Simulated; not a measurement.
Below is a relaxed structure of ZnGa₂O₂. The cell was found from a structure generator's guess, not taken from experiment.

Theory: DFT PBE, scalar-relativistic, plane waves, PAW. Cutoff 420 eV, Γ-centred mesh, Gaussian smearing, no spin polarisation.

```
CELL_PARAMETERS angstrom
4.28304 0.00000 0.00000
-2.14152 3.70922 0.00000
0.00000 0.00000 6.23491
ATOMIC_POSITIONS crystal
Zn 0.00000 0.00000 0.00000
Ga 0.33333 0.66667 0.50000
Ga 0.66667 0.33333 0.50000
O 0.00000 0.00000 0.71616
O 0.00000 0.00000 0.28384
```

Formation energies are uncorrected and refer to the elements' standard structures at the same level (O₂ as a molecule).

**Question.** Find its symmetry and describe it.

**Answer.** P6/mmm (No. 191). Conventional cell: a = 4.283 Å, c = 6.235 Å. Around Zn lie 2 O at 1.77 Å; Ga is surrounded by 3 Ga at 2.47 Å and 6 O at 2.82 Å; O is surrounded by 1 Zn at 1.77 Å, 1 O at 2.70 Å and 6 Ga at 2.82 Å.

**Question.** How far does it lie from the elements in energy?

**Answer.** −0.32 eV/atom.

**Question.** Is it a metal?

**Answer.** There is no gap on the 12×12×6 mesh, but valence and conduction bands overlap by only 0.27 eV, so at this level it is a semimetal.

The last run used a 12×12×6 mesh (in the run's order of axes) for its 5-atom cell and Gaussian smearing of 0.10 eV. Weakly bound directions are ill-defined at this level, which has no dispersion term. The zero gap may come from the functional, which often closes small gaps, or the cell may be a true semimetal. Symmetry constrained the relaxation, so the result can be a saddle point. Another cell of ZnGa2O2 relaxed alike, in I4/mcm, lies 216 meV/atom lower, so this cell isn't the stable form at this level.

Wall times, where recorded: PBE single point (3 runs, 5 atoms), 3.5 to 17 s each; PBE cell relaxation (3 runs, 5 to 10 atoms), 53 s to 7.9 min each. They ran on one thread of Intel Xeon at 2.7 GHz. Launch command: `dft run input.yaml --threads 1 --pin off --max-ram 2560MiB --backend cpu --events-out ev --progress --plain --runs-dir out`. This isn't a like-for-like benchmark. The hosts were shared, and the program was a development build.
